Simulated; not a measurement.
Settings compared: ScSnRu₂

Input:

```yaml
crystal:
  lattice:
    - [4.469133, 0.0, 0.0]
    - [2.113613, 3.966738, 0.0]
    - [0.0, 0.0, 19.6145929]
  atoms:
    - { symbol: Ru, position: [0.124804, 0.119278, 0.47792362], spin: -0.6 }
    - { symbol: Ru, position: [0.493956, 0.445462, 0.56664918], spin: -1.3 }
    - { symbol: Sc, position: [0.449214, 0.436392, 0.43335083] }
    - { symbol: Sn, position: [0.792279, 0.813202, 0.52754374] }
kpoints:
  mp_grid: { grid: [5, 5, 1], shift: [0.5, 0.5, 0.0] }
magnetization:
  spin_polarized: true
scf:
  occupations: { method: fermi_dirac }
hamiltonian:
  pseudopotentials: { kind: paw }
  xc: r2scan
efield:
  axis: 3
  dipole_correction: true
basis:
  ecutwfc: 500
output:
  forces: true
  stress: true
  eigenvalues: true
```

The command:

```bash
dft run input.yaml --threads 1 --pin off --max-ram 2560MiB --backend cpu --events-out ev --progress --plain --runs-dir out
```

Origin of the cell: a slab in vacuum, so it need not be a known compound.

The smearing width isn't typed, so it takes its default of 0.1 eV.

Output of this run (shortened):

```
SCF iter   1: F=—  HF=-19959.146054 eV  Δρ=1.55e-2  dr2=7.21e0  dr2_τ=2.60e-2  dr2_m=5.01e-2  M=-1.564 μB ∫|m|=1.901 μB  p=-0.000 e·Å  D=-6.50e-8 V/Å  ΔV_dip=0.00 eV  dr2_dipole=1.70e-2  V_vac-E_F(+/−)=6.16/6.16 eV
SCF iter   2: F=—  HF=-19957.646523 eV  Δρ=9.51e-3  dr2=1.95e0  dr2_τ=1.33e-2  dr2_m=1.50e-2  M=-1.618 μB ∫|m|=2.074 μB  p=-0.016 e·Å  D=-8.57e-3 V/Å  ΔV_dip=0.17 eV  dr2_dipole=3.37e-4  V_vac-E_F(+/−)=5.44/5.27 eV […]
SCF iter   3: F=—  HF=-19957.645608 eV  Δρ=4.76e-3  dr2=3.75e-1  dr2_τ=1.61e-3  dr2_m=1.52e-3  M=-1.724 μB ∫|m|=2.270 μB  p=-0.047 e·Å  D=-2.43e-2 V/Å  ΔV_dip=0.48 eV  dr2_dipole=5.85e-4  V_vac-E_F(+/−)=4.76/4.28 eV […]
SCF iter   4: F=—  HF=-19957.677139 eV  Δρ=2.32e-3  dr2=7.45e-2  dr2_τ=5.47e-4  dr2_m=7.04e-4  M=-1.811 μB ∫|m|=2.396 μB  p=-0.069 e·Å  D=-3.61e-2 V/Å  ΔV_dip=0.71 eV  dr2_dipole=1.57e-3  V_vac-E_F(+/−)=4.34/3.63 eV […]
SCF iter   5: F=—  HF=-19957.722196 eV  Δρ=1.70e-3  dr2=2.78e-2  dr2_τ=5.28e-4  dr2_m=3.77e-3  M=-1.930 μB ∫|m|=2.560 μB  p=-0.078 e·Å  D=-4.07e-2 V/Å  ΔV_dip=0.80 eV  dr2_dipole=2.99e-3  V_vac-E_F(+/−)=4.19/3.39 eV […]
[… 7 lines left out …]
SCF iter  13: F=—  HF=-19957.733673 eV  Δρ=6.41e-6  dr2=2.44e-7  dr2_τ=4.69e-9  dr2_m=1.62e-8  M=-2.010 μB ∫|m|=2.709 μB  p=-0.077 e·Å  D=-4.03e-2 V/Å  ΔV_dip=0.79 eV  dr2_dipole=1.23e-14  V_vac-E_F(+/−)=4.07/3.28 eV […]
SCF iter  14: F=—  HF=-19957.733674 eV  Δρ=3.86e-6  dr2=5.96e-8  dr2_τ=1.81e-9  dr2_m=1.34e-8  M=-2.010 μB ∫|m|=2.709 μB  p=-0.077 e·Å  D=-4.03e-2 V/Å  ΔV_dip=0.79 eV  dr2_dipole=5.29e-9  V_vac-E_F(+/−)=4.07/3.28 eV […]
SCF iter  15: F=—  HF=-19957.733674 eV  Δρ=2.52e-6  dr2=1.64e-8  dr2_τ=1.38e-9  dr2_m=1.39e-8  M=-2.010 μB ∫|m|=2.709 μB  p=-0.077 e·Å  D=-4.03e-2 V/Å  ΔV_dip=0.79 eV  dr2_dipole=8.82e-10  V_vac-E_F(+/−)=4.07/3.28 eV […]
SCF iter  16: F=—  HF=-19957.733674 eV  Δρ=1.76e-6  dr2=1.66e-8  dr2_τ=4.10e-10  dr2_m=3.99e-9  M=-2.010 μB ∫|m|=2.710 μB  p=-0.077 e·Å  D=-4.03e-2 V/Å  ΔV_dip=0.79 eV  dr2_dipole=3.48e-10  V_vac-E_F(+/−)=4.07/3.28 eV […]
SCF iter  17: F=-19957.733674 eV  HF=-19957.733674 eV  Δρ=1.43e-6  dr2=7.14e-9  dr2_τ=2.98e-10  dr2_m=3.31e-9  M=-2.010 μB ∫|m|=2.709 μB  p=-0.077 e·Å  D=-4.03e-2 V/Å  ΔV_dip=0.79 eV  dr2_dipole=1.74e-11 […]
SCF 1 converged in 17 iterations: F = -19957.733674 eV  dr2 = 7.14e-9
this state was not tested for a lower state beside it, because the mixer in use, unlike msr1, does not test its closes by its own steps (another_mixer; see scf.mixing.algorithm and scf.lower_state_search)
SCF converged after 17 iterations
Magnetization: -2.0096 μB (27.4952 up, 29.5048 down)
Absolute magnetization: 2.7137 μB (∫|ρ↑−ρ↓|, with the PAW one-centre terms)
Spin contamination: 0.1691 ħ² per cell (⟨S²⟩ above its minimum at these occupations)
Per-site moments (μB) at R_I (Å): [(-0.576099, 1.078943), (-1.352122, 1.081857), (0.128793, 1.078943), (0.041359, 1.081857)]
Free energy (F): -19957.733674 eV
Harris-Foulkes:  -19957.733674 eV  (|F-HF|=2.03e-8)
Internal energy: -19957.618729 eV  (E = F + TS)
E sigma→0 (E₀):  -19957.676201 eV
Entropy (-TS):   -0.114945 eV (-28.736 meV/atom)
Fermi energy:    0.423038 eV
Dipole field:    D = -0.040288 V/Å  (p = -0.077419 e·Å, saw-weighted, corrected)
Work function:   Φ+ = 4.0735 eV   Φ− = 3.2833 eV
Levels:          The Fermi level and band energies are counted from a zero that moves with the ramp; work functions are not
--- Per-component energies (eV) ---
  E_band       = -1343.699366
  E_kinetic    = 1478.527130
  E_local      = -41081.674146  (includes V_loc(G=0)·N_el)
  E_nonlocal   = 745.092389
  E_hartree    = 19593.837797
  E_xc         = -837.767474
  E_vxc        = -773.289717  (∫ρ·V_xc dr)
  E_paw        = -12089.084195  (= ΣΔE_a)
  E_vpaw       = -954.621350  (= ΣTr[D̂ρ^β])
  E_aug_tail   = 0.000196  (compensation charges beyond the density's cutoff)
[… 8 lines left out …]
--- Forces (eV/Å), atoms counted from 1 ---
  atom   1  Ru     0.376428     0.356830     1.478887
  atom   2  Ru    -0.452802     0.596294    -1.721378
  atom   3  Sc     0.176972     0.292136     0.263486
  atom   4  Sn    -0.100597    -1.245247    -0.020969
  max |Σ_I F_I| component: 2.63e-5 eV/Å
--- Stress (GPa, compression-positive) ---
       -2.348183       0.508070      -0.479488
        0.508074      -2.215108      -0.197958
       -0.479488      -0.197960      -1.495909
  P = ⅓ Tr σ = -2.0197 GPa (-20.197 kbar)
```

The same input was run again with these changes:

1. `magnetization` { spin_polarized: true } → { spin_polarized: true } (starts: small); `hamiltonian.hubbard` default → { sites: [{ species: Ru, l: d, u_eff: 5.0 }], double_counting: fll }; typed moments: Ru1 0.2, Ru2 0.2, Sc3 0.2, Sn4 0.2
2. `hamiltonian.hubbard` default → { sites: [{ species: Ru, l: d, u_eff: 4.0 }], double_counting: fll }; `basis.ecutrho_ratio` default → 6
3. `hamiltonian.hubbard` default → { sites: [{ species: Ru, l: d, u_eff: 5.0 }], double_counting: amf }; `scf.mixing.preconditioner` default → resta
4. `hamiltonian.hubbard` default → { sites: [{ species: Ru, l: d, u_eff: 5.0 }], double_counting: amf }; `basis.ecutwfc` 500 → "350 eV"

```json
{"run": "base", "end": "converged", "SCF iterations": "17", "P (GPa)": "-2.02", "max force component (eV/Å)": "1.721", "moment (μB)": "2.01", "ΔE(σ→0) (meV/atom)": "0"}
{"run": "1", "end": "converged", "SCF iterations": "47", "P (GPa)": "0.40", "max force component (eV/Å)": "1.317", "moment (μB)": "3.05", "ΔE(σ→0) (meV/atom)": "–"}
{"run": "2", "end": "converged", "SCF iterations": "35", "P (GPa)": "-0.10", "max force component (eV/Å)": "1.339", "moment (μB)": "2.95", "ΔE(σ→0) (meV/atom)": "–"}
{"run": "3", "end": "converged", "SCF iterations": "45", "P (GPa)": "0.28", "max force component (eV/Å)": "1.417", "moment (μB)": "3.00", "ΔE(σ→0) (meV/atom)": "–"}
{"run": "4", "end": "converged", "SCF iterations": "49", "P (GPa)": "0.28", "max force component (eV/Å)": "1.426", "moment (μB)": "3.00", "ΔE(σ→0) (meV/atom)": "–"}
```

Energies are compared only where functional, datasets, charge and starting cell are the same.

Not properties of the system: run 4 (too coarse or loose: `basis.ecutwfc` = "350 eV").

Caveats of the base run: one start, so the magnetic state may not be the lowest; stress and pressure are means over slab and vacuum; the k mesh is coarse if the cell is a metal.

Run 1: a starting moment was lost.
Run 2: the exchange-correlation potential is rough where the density is thin.
Run 4: the cutoff lies below the datasets' advice; the exchange-correlation potential is rough where the density is thin.

Time of the base run: 2.6 min on 1 thread of Arm Neoverse V2, with other jobs on the host, peak memory 1.4 GiB, from the program's own first density.
